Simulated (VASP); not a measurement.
# GaAs in VASP: further runs

One slab, GaAs, is run at these levels: PBE+D3(BJ), optB86b-vdW, rev-vdW-DF2; tasks: single point.

All numbers are computed with VASP 6.6.1; they aren't measurements. Logs are shortened: lines on timing, memory, paths and dates and some standing lists are left out, and cuts for length are marked.

## 1. The slab as given

The cell holds a slab with vacuum, 40 atoms: a = 7.995 Å, b = 11.306 Å, c = 23.495 Å, α = 90.00°, β = 90.00°, γ = 90.00°.

The cell was built by a generator and needn't be a form met in nature.

## 2. Single point, PBE+D3(BJ)

The input, INCAR:

```
ALGO = Fast
EDIFF = 1E-6
ENCUT = 400
GGA = PE
ISIF = 2
ISMEAR = 0
ISYM = 0
IVDW = 12
LASPH = True
LCHARG = False
LREAL = Auto
LWAVE = False
NBANDS = 206
NELM = 100
PREC = Accurate
SIGMA = 0.03
```

The input, KPOINTS:

```
k-points
0
Gamma
  3 2 1
```

The input, POSCAR:

```
GaAs
1.0
    7.9945492681      0.0000000000      0.0000000000
    0.0000000000     11.3060000000      0.0000000000
    0.0000000000      0.0000000000     23.4945492681
Ga As
20 20
Direct
    0.0000000000      0.0000000000      0.1064000000
    0.7500000000      0.2227000000      0.1991000000
    0.2500000000      0.2227000000      0.1991000000
    0.5000000000      0.0000000000      0.1064000000
    0.5000000000      0.9711000000      0.2745000000
    0.2500000000      0.2181000000      0.3713000000
    0.7500000000      0.2181000000      0.3713000000
    0.0000000000      0.9711000000      0.2745000000
    0.0000000000      0.0060000000      0.4307000000
    0.5000000000      0.0060000000      0.4307000000
    0.0000000000      0.5000000000      0.1064000000
    0.7500000000      0.7228000000      0.1991000000
    0.2500000000      0.7228000000      0.1991000000
    0.5000000000      0.5000000000      0.1064000000
    0.5000000000      0.4711000000      0.2745000000
    0.2500000000      0.7181000000      0.3714000000
    0.7500000000      0.7181000000      0.3714000000
    0.0000000000      0.4711000000      0.2745000000
    0.0000000000      0.5061000000      0.4307000000
    0.5000000000      0.5061000000      0.4307000000
    0.0000000000      0.3488000000      0.1868000000
    0.5000000000      0.3489000000      0.1868000000
    0.7500000000      0.1250000000      0.1064000000
    0.2500000000      0.1250000000      0.1064000000
    0.5000000000      0.3445000000      0.3617000000
    0.0000000000      0.3445000000      0.3617000000
    0.2500000000      0.0969000000      0.2831000000
    0.7500000000      0.0969000000      0.2831000000
    0.7500000000      0.1100000000      0.4634000000
    0.2500000000      0.1100000000      0.4634000000
    0.0000000000      0.8489000000      0.1868000000
    0.5000000000      0.8489000000      0.1868000000
    0.7500000000      0.6250000000      0.1064000000
    0.2500000000      0.6250000000      0.1064000000
    0.5000000000      0.8445000000      0.3616000000
    0.0000000000      0.8444000000      0.3616000000
    0.2500000000      0.5969000000      0.2831000000
    0.7500000000      0.5969000000      0.2831000000
    0.7500000000      0.6101000000      0.4635000000
    0.2500000000      0.6101000000      0.4635000000
```

Potentials or basis: VASP PAW PBE potentials, release 64 (Ga_d, As).

Run with:

```sh
$ cat potpaw_PBE.64/Ga_d/POTCAR potpaw_PBE.64/As/POTCAR > POTCAR
$ mpirun -np 8 vasp_std > vasp.out
```

OUTCAR:

```text
EDIFF = 1E-6
   ENCUT = 400
   GGA = PE
   ISIF = 2
   ISMEAR = 0
   ISYM = 0
   IVDW = 12
   LASPH = True
   LREAL = Auto
   NELM = 100
   PREC = Accurate
 IVDW          = 12

 ion  position               nearest neighbor table
   1  0.000  0.000  0.106-  23 2.45  24 2.45  31 2.55
   2  0.750  0.223  0.199-  28 2.43  23 2.44  21 2.47  22 2.47
   3  0.250  0.223  0.199-  27 2.43  24 2.44  21 2.47  22 2.47
   4  0.500  0.000  0.106-  23 2.45  24 2.45  32 2.55
   5  0.500  0.971  0.275-  27 2.46  28 2.46  32 2.48  35 2.50
   6  0.250  0.218  0.371-  25 2.47  26 2.47  27 2.48  30 2.49
   7  0.750  0.218  0.371-  25 2.47  26 2.47  28 2.48  29 2.49
   8  0.000  0.971  0.275-  27 2.46  28 2.46  31 2.48  36 2.50
   9  0.000  0.006  0.431-  29 2.44  30 2.44  36 2.44
  10  0.500  0.006  0.431-  29 2.44  30 2.44  35 2.44
  11  0.000  0.500  0.106-  33 2.45  34 2.45  21 2.55
  12  0.750  0.723  0.199-  38 2.43  33 2.44  31 2.47  32 2.47
  13  0.250  0.723  0.199-  37 2.43  34 2.44  31 2.47  32 2.47
  14  0.500  0.500  0.106-  33 2.45  34 2.45  22 2.55
  15  0.500  0.471  0.275-  37 2.46  38 2.46  22 2.48  25 2.50
  16  0.250  0.718  0.371-  36 2.47  35 2.47  40 2.48  37 2.49
  17  0.750  0.718  0.371-  36 2.47  35 2.47  39 2.48  38 2.49
  18  0.000  0.471  0.275-  37 2.46  38 2.46  21 2.48  26 2.50
  19  0.000  0.506  0.431-  26 2.44  39 2.44  40 2.44
  20  0.500  0.506  0.431-  25 2.44  39 2.44  40 2.44
  21  0.000  0.349  0.187-   2 2.47   3 2.47  18 2.48  11 2.55
  22  0.500  0.349  0.187-   2 2.47   3 2.47  15 2.48  14 2.55
  23  0.750  0.125  0.106-   2 2.44   1 2.45   4 2.45
  24  0.250  0.125  0.106-   3 2.44   1 2.45   4 2.45
  25  0.500  0.344  0.362-  20 2.44   7 2.47   6 2.47  15 2.50
  26  0.000  0.344  0.362-  19 2.44   7 2.47   6 2.47  18 2.50
  27  0.250  0.097  0.283-   3 2.43   5 2.46   8 2.46   6 2.48
  28  0.750  0.097  0.283-   2 2.43   5 2.46   8 2.46   7 2.48
  29  0.750  0.110  0.463-   9 2.44  10 2.44   7 2.49
  30  0.250  0.110  0.463-   9 2.44  10 2.44   6 2.49
  31  0.000  0.849  0.187-  12 2.47  13 2.47   8 2.48   1 2.55
  32  0.500  0.849  0.187-  12 2.47  13 2.47   5 2.48   4 2.55
  33  0.750  0.625  0.106-  12 2.44  11 2.45  14 2.45
  34  0.250  0.625  0.106-  13 2.44  11 2.45  14 2.45
  35  0.500  0.844  0.362-  10 2.44  16 2.47  17 2.47   5 2.50
  36  0.000  0.844  0.362-   9 2.44  16 2.47  17 2.47   8 2.50
  37  0.250  0.597  0.283-  13 2.43  15 2.46  18 2.46  16 2.49
  38  0.750  0.597  0.283-  12 2.43  15 2.46  18 2.46  17 2.49
  39  0.750  0.610  0.464-  19 2.44  20 2.44  17 2.48
  40  0.250  0.610  0.464-  19 2.44  20 2.44  16 2.48

IMPORTANT INFORMATION: All symmetrisations will be switched off!
NOSYMM: (Re-)initialisation of all symmetry stuff for point group C_1.

----------------------------------------------------------------------------------------

                                     Primitive cell

  volume of cell :    2123.5871

  direct lattice vectors                    reciprocal lattice vectors
     7.994549268  0.000000000  0.000000000     0.125085226  0.000000000  0.000000000
     0.000000000 11.306000000  0.000000000     0.000000000  0.088448611  0.000000000
     0.000000000  0.000000000 23.494549268     0.000000000  0.000000000  0.042563064

  length of vectors
     7.994549268 11.306000000 23.494549268     0.125085226  0.088448611  0.042563064

  position of ions in fractional coordinates (direct lattice)
     0.000000000  0.000000000  0.106400000
     0.750000000  0.222700000  0.199100000
     0.250000000  0.222700000  0.199100000
     0.500000000  0.000000000  0.106400000
     0.500000000  0.971100000  0.274500000
     0.250000000  0.218100000  0.371300000
[... 32 lines left out ...]
     0.750000000  0.610100000  0.463500000
     0.250000000  0.610100000  0.463500000

  ion indices of the primitive-cell ions
   primitive index   ion index
                 1           1
                 2           2
                 3           3
                 4           4
                 5           5
                 6           6
[... 32 lines left out ...]
                39          39
                40          40

----------------------------------------------------------------------------------------

 KPOINTS: k-points

Automatic generation of k-mesh.
 Grid dimensions read from file:
 generate k-points for:    3    2    1

 Generating k-lattice:

  Cartesian coordinates                     Fractional coordinates (reciprocal lattice)
     0.041695075  0.000000000  0.000000000     0.333333333  0.000000000  0.000000000
     0.000000000  0.044224306  0.000000000     0.000000000  0.500000000  0.000000000
     0.000000000  0.000000000  0.042563064     0.000000000  0.000000000  1.000000000

  Length of vectors
     0.041695075  0.044224306  0.042563064

  Shift w.r.t. Gamma in fractional coordinates (k-lattice)
     0.000000000  0.000000000  0.000000000

 Subroutine IBZKPT returns following result:
[... 41 lines left out ...]
   EMIN   =  10.00;   EMAX   =-10.00  energy-range for DOS
   EFERMI =   0.00;   METHOD = LEGACY
   ISMEAR =     0;   SIGMA  =   0.03  broadening in eV -4-tet -1-fermi 0-gaus
   EFERMI_NEDOS =   21; number of points for ismear=-14 and -15
   IALGO  =     68    algorithm
   IMIX   =      4    mixing-type and parameters
     AMIX     =   0.40;   BMIX     =  1.00
     AMIX_MAG =   1.60;   BMIX_MAG =  1.00
  volume/ion in A,a.u.               =      53.09       358.27
  Fermi-wavevector in a.u.,A,eV,Ry     =   0.906050  1.712187 11.169392  0.820927
  Thomas-Fermi vector in A             =   2.029692
   LORBIT       =      0    0 simple, 1 ext, 2 COOP (PROOUT), +10 PAW based schemes
   GGA     = PE    functional components
   LHFCALC =     F    Hartree Fock is set to
   AEXX    =    0.0000 exact exchange contribution
   IVDW    =    12    specifies the selected vdW correction
   LEPSILON=     F    determine dielectric tensor
   LRPA    =     F    only Hartree local field effects (RPA)
 non-spin polarized calculation
 RMM-DIIS sequential band-by-band and
 Gauss-broadening in eV      SIGMA  =   0.03
  energy-cutoff  :      400.00
  volume of cell :     2123.59
 maximum number of plane-waves:     38616
 NGX is ok and might be reduce to    54
   NGX = 27   NGY = 37   NGZ = 77

 number of electron     359.9999889 magnetization

 Free energy of the ion-electron system (eV)
  ---------------------------------------------------
  ext. energy  EPLUGINS =         0.00000000
  ---------------------------------------------------
  free energy    TOTEN  =      -156.75780860 eV

  energy without entropy =     -156.75780860  energy(sigma->0) =     -156.75780860

 E-fermi :  -0.9001     XC(G=0):  -4.7492

 val. band max:       -1.0208315400   @ k =   0.0000   0.0000   0.0000
 cond. band min:      -0.7795088057   @ k =   0.0000   0.0000   0.0000
 fundamental gap:      0.2413227343
 Fermi energy:        -0.9000927752

 k-point     1 :       0.0000    0.0000    0.0000
  band No.  band energies     occupation
      1     -16.0797      2.00000
      2     -16.0734      2.00000
      3     -16.0588      2.00000
      4     -16.0521      2.00000
      5     -16.0055      2.00000
      6     -16.0045      2.00000
[... 184 lines left out ...]
    191       0.7645      0.00000
    192       1.0569      0.00000

 k-point     2 :       0.3333    0.0000    0.0000
  band No.  band energies     occupation
      1     -16.0732      2.00000
      2     -16.0692      2.00000
      3     -16.0625      2.00000
      4     -16.0590      2.00000
      5     -16.0019      2.00000
      6     -16.0011      2.00000
[... 184 lines left out ...]
    191       1.2418      0.00000
    192       1.3488      0.00000

 k-point     3 :       0.0000    0.5000    0.0000
  band No.  band energies     occupation
      1     -16.0777      2.00000
      2     -16.0754      2.00000
      3     -16.0567      2.00000
      4     -16.0543      2.00000
      5     -16.0051      2.00000
      6     -16.0050      2.00000
[... 184 lines left out ...]
    191       0.9669      0.00000
    192       0.9675      0.00000

 k-point     4 :       0.3333    0.5000    0.0000
  band No.  band energies     occupation
      1     -16.0724      2.00000
      2     -16.0701      2.00000
      3     -16.0620      2.00000
      4     -16.0596      2.00000
      5     -16.0016      2.00000
      6     -16.0015      2.00000
[... 184 lines left out ...]
    191       1.3480      0.00000
    192       1.3486      0.00000
 [bands above 192 left out]

------------------------ aborting loop because EDIFF is reached ----------------------------------------

 Edisp (eV)   -9.81587

 E8    (eV) :    -4.5094

  FORCE on cell =-STRESS in cart. coord.  units (eV):
  Direction    XX          YY          ZZ          XY          YZ          ZX
  --------------------------------------------------------------------------------------
  -------------------------------------------------------------------------------------
  Total      -3.83030    -7.61709    -0.29808    -0.00001     0.07979     0.00003
  in kB      -2.88984    -5.74685    -0.22489    -0.00000     0.06020     0.00002
  external pressure =       -2.95 kB  Pullay stress =        0.00 kB

 VOLUME and BASIS-vectors are now :
 -----------------------------------------------------------------------------
  energy-cutoff  :      400.00
  volume of cell :     2123.59
      direct lattice vectors                 reciprocal lattice vectors
     7.994549268  0.000000000  0.000000000     0.125085226  0.000000000  0.000000000
     0.000000000 11.306000000  0.000000000     0.000000000  0.088448611  0.000000000
     0.000000000  0.000000000 23.494549268     0.000000000  0.000000000  0.042563064

 POSITION                                       TOTAL-FORCE (eV/Angst)
 -----------------------------------------------------------------------------------
      0.00000      0.00000      2.49982        -0.000002      0.381661      1.268705
      5.99591      2.51785      4.67776        -0.002530      0.006181      0.005217
      1.99864      2.51785      4.67776         0.002529      0.006178      0.005226
      3.99727      0.00000      2.49982        -0.000002      0.381864      1.268481
      3.99727     10.97926      6.44925         0.000000      0.004403      0.002007
      1.99864      2.46584      8.72353        -0.000009     -0.000953      0.005096
[... 32 lines left out ...]
      5.99591      6.89779     10.88972        -0.000302      0.013532      0.020913
      1.99864      6.89779     10.88972         0.000297      0.013530      0.020914
 -----------------------------------------------------------------------------------
    total drift:                               -0.000013      0.040661     -0.094964

  FREE ENERGIE OF THE ION-ELECTRON SYSTEM (eV)
  ---------------------------------------------------
  free  energy   TOTEN  =      -166.5736830224 eV

  energy  without entropy=     -166.5736830218  energy(sigma->0) =     -166.57368302
```

It took 9.5 min on 8 MPI ranks of Intel Xeon Platinum 8488C (Sapphire Rapids), shared host; peak memory 0.52 GiB.

Results:

| Quantity | Value |
| --- | --- |
| Free energy | -166.5737 eV |
| Largest force | 1.353 eV/Å |
| Band gap on the k mesh | 0.24 eV |
| Dispersion energy per atom | -0.245 eV |

Forces on the atoms (eV/Å):
```
Ga   0.000  0.382  1.269
Ga  -0.003  0.006  0.005
Ga   0.003  0.006  0.005
Ga   0.000  0.382  1.268
Ga   0.000  0.004  0.002
Ga   0.000 -0.001  0.005
Ga   0.000 -0.001  0.005
Ga   0.000  0.002  0.004
Ga   0.000 -0.013 -0.004
Ga   0.000 -0.008 -0.001
Ga   0.000  0.380  1.272
Ga   0.000 -0.002  0.008
Ga   0.000 -0.002  0.008
Ga   0.000  0.382  1.270
Ga   0.000  0.002  0.008
Ga   0.003 -0.002 -0.011
Ga  -0.003 -0.002 -0.011
Ga   0.000  0.000  0.006
Ga   0.000 -0.004  0.008
Ga   0.000 -0.004  0.008
As   0.000 -0.001  0.000
As   0.000 -0.013 -0.001
As   0.000 -0.381 -1.298
As   0.000 -0.381 -1.298
As   0.000 -0.001 -0.015
As   0.000 -0.001 -0.015
As   0.000 -0.005 -0.003
As   0.000 -0.005 -0.003
As   0.000  0.017  0.028
As   0.000  0.017  0.028
As   0.000 -0.006 -0.003
As   0.000 -0.006 -0.002
As   0.000 -0.380 -1.296
As   0.000 -0.380 -1.296
As   0.000 -0.009  0.002
As   0.000  0.001  0.001
As   0.000  0.000  0.003
As   0.000  0.000  0.003
As   0.000  0.014  0.021
As   0.000  0.014  0.021
```

Levels at points of the mesh, in eV from the valence-band top:
| k point | band 178 | band 179 | band 180 | band 181 | band 182 | band 183 |
| --- | --- | --- | --- | --- | --- | --- |
| (0.00, 0.00, 0.00) | -0.54 | -0.34 | 0.00 | 0.24 | 0.59 | 0.68 |
| (0.00, 0.50, 0.00) | -0.49 | -0.47 | -0.47 | 0.63 | 0.63 | 0.96 |

A hybrid or GW would open this gap; PBE tends to underestimate it.

## 3. Single point, optB86b-vdW

The input, INCAR:

```
AGGAC = 0.0
ALGO = Fast
EDIFF = 1E-6
ENCUT = 400
GGA = MK
ISIF = 2
ISMEAR = 0
ISYM = 0
LASPH = True
LCHARG = False
LREAL = Auto
LUSE_VDW = True
LWAVE = False
NBANDS = 206
NELM = 100
PARAM1 = 0.1234
PARAM2 = 1.0
PREC = Accurate
SIGMA = 0.03
```

KPOINTS is that of step 2.

POSCAR is that of step 2.

Potentials or basis: VASP PAW PBE potentials, release 64 (Ga_d, As).

Run with:

```sh
$ cat potpaw_PBE.64/Ga_d/POTCAR potpaw_PBE.64/As/POTCAR > POTCAR
$ mpirun -np 8 vasp_std > vasp.out
```

It took 13 min on 8 MPI ranks of Intel Xeon Platinum 8488C (Sapphire Rapids), shared host; peak memory 0.95 GiB.

It converged, with:

* Free energy: -58.1015 eV
* Largest force: 1.354 eV/Å
* Band gap on the k mesh: 0.19 eV

Forces on the atoms (eV/Å):
```
Ga   0.000  0.378  1.202
Ga  -0.003  0.004 -0.010
Ga   0.002  0.004 -0.010
Ga   0.000  0.379  1.202
Ga   0.000  0.003 -0.001
Ga   0.000 -0.007  0.030
Ga   0.000 -0.007  0.030
Ga   0.000  0.001  0.001
Ga   0.000 -0.005  0.035
Ga   0.000 -0.001  0.039
Ga   0.000  0.376  1.205
Ga   0.000 -0.004 -0.008
Ga   0.000 -0.004 -0.008
Ga   0.000  0.379  1.203
Ga   0.000  0.001  0.005
Ga   0.003 -0.008  0.014
Ga  -0.003 -0.008  0.014
Ga   0.000 -0.001  0.002
Ga   0.000  0.003  0.048
Ga   0.000  0.004  0.048
As   0.000 -0.010 -0.021
As   0.000 -0.021 -0.022
As   0.000 -0.363 -1.305
As   0.000 -0.363 -1.305
As   0.000 -0.011 -0.006
As   0.000 -0.011 -0.005
As   0.000 -0.007  0.006
As   0.000 -0.007  0.006
As   0.000  0.024  0.058
As   0.000  0.024  0.058
As   0.000 -0.015 -0.024
As   0.000 -0.015 -0.023
As   0.000 -0.362 -1.302
As   0.000 -0.362 -1.302
As   0.000 -0.019  0.012
As   0.000 -0.009  0.010
As   0.000 -0.002  0.012
As   0.000 -0.002  0.012
As   0.000  0.021  0.050
As   0.000  0.021  0.050
```

Levels at points of the mesh, in eV from the valence-band top:
```
           k point  band 176  band 177  band 178  band 179  band 180  band 181  band 182  band 183  band 184  band 185
(0.00, 0.00, 0.00)     -0.60     -0.57     -0.55     -0.34      0.00      0.19      0.54      0.65      0.78      0.82
(0.00, 0.50, 0.00)     -0.55     -0.50     -0.50     -0.47     -0.47      0.58      0.58      0.91      0.91      1.18
```

Caveat: the PAW data sets were made with another functional, which shifts forces and pressure a little.

## 4. Single point, rev-vdW-DF2

INCAR: that of step 3 with these lines changed.

```diff
@@ -16,4 +16,5 @@
 PARAM1 = 0.1234
-PARAM2 = 1.0
+PARAM2 = 0.711357
 PREC = Accurate
 SIGMA = 0.03
+ZAB_VDW = -1.8867
```

KPOINTS is that of step 3.

POSCAR is that of step 3.

Run with:

```sh
$ cat potpaw_PBE.64/Ga_d/POTCAR potpaw_PBE.64/As/POTCAR > POTCAR
$ mpirun -np 8 vasp_std > vasp.out
```

It took 14 min on 8 MPI ranks of Intel Xeon Platinum 8488C (Sapphire Rapids), shared host; peak memory 0.95 GiB.

Results (log left out):

```
Free energy            : -67.8179 eV
Largest force          : 1.358 eV/Å
Band gap on the k mesh : 0.17 eV
```

Forces in eV/Å, atoms in the order of the input:
```
Ga   0.000  0.368  1.172
Ga  -0.003  0.008 -0.013
Ga   0.002  0.008 -0.013
Ga   0.000  0.368  1.171
Ga   0.000  0.003  0.000
Ga   0.000  0.001  0.031
Ga   0.000  0.001  0.031
Ga   0.000  0.001  0.002
Ga   0.000 -0.015  0.061
Ga   0.000 -0.011  0.064
Ga   0.000  0.366  1.174
Ga   0.000  0.000 -0.010
Ga   0.000  0.000 -0.010
Ga   0.000  0.369  1.172
Ga   0.000  0.001  0.006
Ga   0.002  0.000  0.015
Ga  -0.003  0.000  0.015
Ga   0.000 -0.002  0.003
Ga   0.000 -0.007  0.073
Ga   0.000 -0.007  0.073
As   0.000 -0.012 -0.023
As   0.000 -0.024 -0.024
As   0.000 -0.354 -1.311
As   0.000 -0.354 -1.311
As   0.000 -0.013 -0.005
As   0.000 -0.012 -0.004
As   0.000 -0.006  0.004
As   0.000 -0.006  0.004
As   0.000  0.028  0.073
As   0.000  0.028  0.073
As   0.000 -0.017 -0.026
As   0.000 -0.017 -0.026
As   0.000 -0.353 -1.308
As   0.000 -0.353 -1.308
As   0.000 -0.020  0.012
As   0.000 -0.011  0.011
As   0.000 -0.001  0.010
As   0.000 -0.001  0.010
As   0.000  0.024  0.065
As   0.000  0.024  0.065
```

Levels at points of the mesh, in eV from the valence-band top:
| k point | band 177 | band 178 | band 179 | band 180 | band 181 | band 182 | band 183 | band 184 |
| --- | --- | --- | --- | --- | --- | --- | --- | --- |
| (0.00, 0.00, 0.00) | -0.58 | -0.55 | -0.34 | 0.00 | 0.17 | 0.51 | 0.63 | 0.76 |
| (0.00, 0.50, 0.00) | -0.50 | -0.50 | -0.47 | -0.47 | 0.57 | 0.57 | 0.90 | 0.90 |

Caveat: the PAW data sets were made with another functional, which shifts forces and pressure a little.

## 5. Overview

```csv
level,gap on the mesh (eV),largest force (eV/Å)
PBE+D3(BJ),0.24,1.35
optB86b-vdW,0.19,1.35
rev-vdW-DF2,0.17,1.36
```

Alike in all rows: task single point; potentials or basis VASP PAW PBE potentials, release 64 (Ga_d, As); no spin polarisation; cell as given; k mesh 3 × 2 × 1; cutoff (eV) 400; smearing gaussian 0.03 eV.

On the cell as given the gap runs from 0.17 eV (rev-vdW-DF2) to 0.24 eV (PBE+D3(BJ)).

Caveats: the PAW data sets were made with another functional, which shifts forces and pressure a little (some runs).

Absolute energies hang on the potentials; compare differences alone.
